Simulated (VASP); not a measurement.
The system is PrS2.

```
CELL_PARAMETERS angstrom
0.00000 3.23563 3.23563
3.23563 0.00000 3.23563
3.23563 3.23563 0.00000
ATOMIC_POSITIONS crystal
Pr 0.00000 0.00000 0.00000
S 0.25000 0.25000 0.25000
S 0.75000 0.75000 0.75000
```

The cell comes from a database or a generator and needn't be the stable form of this composition.

Base run:

- Program: VASP 6.6.1
- Functional: LDA
- Potentials or basis: VASP PAW PBE potentials, release 64 (Pr, S)
- Cutoff: 520 eV
- k mesh: 5 × 5 × 5
- Occupations: gaussian, width 0.05 eV
- Spin: collinear spin, ferromagnetic start
- Starting moments: [2.0, 0.0, 0.0] μB
- Hubbard terms: Pr f U = 4 eV

Its results: band gap on the k mesh none (metal or under the smearing width); pressure 0.7 GPa; net moment 1.41 μB per cell; site moments Pr +1.75; S -0.14 μB.

Q: The run is repeated on the same cell with these changes: hubbard terms from Pr f U = 4 eV to Pr f U = 7 eV; further incar settings from ALGO = Fast; EDIFF = 1e-06; NBANDS = 24 to ALGO = Normal; EDIFF = 1e-07; NBANDS = 24. What comes out?

A: Band gap on the k mesh none (metal or under the smearing width); pressure 0.6 GPa; net moment -1.19 μB per cell; site moments Pr -1.76; S +0.22 μB.

Caveats: the magnetic or orbital state may not be the lowest; the PAW data sets were made with another functional, which shifts forces and pressure a little; spin-orbit coupling is left out, which moves the levels of the heavy elements.

Not every run made on this cell is shown here.

Run times: of two timed runs behind this (LDA+U single point; inputs of 3 atoms), the shorter needed 82 s of wall time and the longer 97 s, on one MPI rank of Intel Xeon Platinum 8559C (Emerald Rapids). Launch command: `mpirun -np 1 vasp_std > vasp.out`. The hosts were shared with other jobs.
